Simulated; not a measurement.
**What a trial cell of LiAg3 relaxes into**

All numbers below come from DFT r2SCAN, scalar-relativistic, plane waves, PAW. Cutoff 500 eV, Γ-centred k mesh, Gaussian smearing, no spin polarisation in the final step.

The start puts LiAg3 on the BiF3 (D0_3) structure type (Fm-3m, No. 225), with Li in place of Bi, Ag in place of F, at a guessed volume.

```xyz
4
Lattice="0.0000 3.2845 3.2845 3.2845 0.0000 3.2845 3.2845 3.2845 0.0000" Properties=species:S:1:pos:R:3 pbc="T T T"
Li    0.0000    0.0000    0.0000
Ag    3.2845    3.2845    3.2845
Ag    1.6422    1.6422    1.6422
Ag    4.9267    4.9267    4.9267
```

Cell and atoms relax at zero pressure; the relaxation can't lower the symmetry of the start.

Formation energies are uncorrected and refer to the elements' standard structures at the same level.

Question: Which crystal results?

Answer: It keeps Fm-3m (No. 225). The result has the BiF3 (D0_3) structure. Conventional cell: a = 6.446 Å. Li is coordinated by 8 Ag at 2.79 Å and 6 Ag at 3.22 Å; Ag on Wyckoff site b (1 atom of the primitive cell) is coordinated by 8 Ag at 2.79 Å and 6 Li at 3.22 Å; around Ag on Wyckoff site c (2 atoms of the primitive cell) lie 4 Ag at 2.79 Å, 4 Li at 2.79 Å and 6 Ag at 3.22 Å.

Space group Fm-3m (No. 225). a = 6.446 Å, b = 6.446 Å, c = 6.446 Å, α = 90.00°, β = 90.00°, γ = 90.00°
```csv
atom,site,symmetry,x,y,z
Li,4a,m-3m,0.0000,0.0000,0.0000
Ag,4b,m-3m,0.5000,0.0000,0.0000
Ag,8c,-43m,0.2500,0.7500,0.7500
```

Question: What are its volume, energy, density and gap?

Answer: The volume per atom is 16.74 Å³, the density is 8.20 g/cm³ and the energy over the elements is -0.09 eV/atom. The gap on the 12×12×12 mesh is 0 eV (a metal).

The final run used a 12×12×12 mesh on its 4-atom cell and 0.10 eV smearing. The k mesh leaves about 4 meV/atom of noise in metals. A structure relaxed within its symmetry needn't be a true minimum.

Cost: 2 runs of about 0.84 core-minutes in all, on Intel Xeon 6975P-C (Granite Rapids) (shared hosts).